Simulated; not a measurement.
**LaAs (rocksalt): a single-point run**

Wanted: a converged single-point run for LaAs (rocksalt), and a check of what comes out. The structure is shown as the input types it.

Computed with an electronic-structure code (DFT PBE, scalar-relativistic, plane waves, PAW, unless a step's input says otherwise).

1 further run of the same task is left out (set aside as unsound or not needed).

## (1) The structure to begin with

The structure is cubic, space group Fm-3m (No. 225). Conventional cell: a = 6.125 Å, b = 6.125 Å, c = 6.125 Å, α = 90.00°, β = 90.00°, γ = 90.00°. La (site symmetry m-3m) has 6 As at 3.06 Å as nearest neighbours. As (site symmetry m-3m) is surrounded by 6 La at 3.06 Å.

Coordinates:

```
La As
1.0
     0.00000    3.06250    3.06250
     3.06250    0.00000    3.06250
     3.06250    3.06250    0.00000
La As
1 1
Direct
  0.50000 0.50000 0.50000
  0.00000 0.00000 0.00000
```

## (2) The run

input.yaml

```yaml
crystal:
  lattice:
    - [0.0, 3.0624999861, 3.0624999861]
    - [3.0624999861, 0.0, 3.0624999861]
    - [3.0624999861, 3.0624999861, 0.0]
  atoms:
    - { symbol: La, position: [0.5, 0.5, 0.5] }
    - { symbol: As, position: [0.0, 0.0, 0.0] }
basis:
  ecutwfc: 420
  ecutrho_ratio: 4
kpoints:
  mp_grid: { grid: [1, 1, 1] }
hamiltonian:
  xc: pbe
scf:
  occupations: { method: gaussian, width: 0.05 }
  max_iter: 50
output:
  forces: true
  stress: true
```

The run is started by

```sh
dft run input.yaml --threads 4 --pin off --max-ram 6144MiB --backend cpu --events-out ev --progress --plain --runs-dir out
```

Q: Will this input give a usable result? If not, why, and what should change?

This run ends as converged. It gives a pressure of 25 GPa, which is large; a structure far from rest gives such values too, whatever the setting.

Look at the input: kpoints.mp_grid.grid is [1, 1, 1]. The zone is sampled at a single point, which suits only large cells or molecules.

To check: set kpoints.mp_grid.grid to [6, 6, 6].

Of two timed runs behind this (inputs of 2 atoms), the shorter took 0.28 s of wall time and the longer 1.4 s, on 4 threads of Intel Xeon Platinum 8488C (Sapphire Rapids). Among them: PBE single point, 1.4 s. The hosts were shared, so the times are rough. The program was a development build.
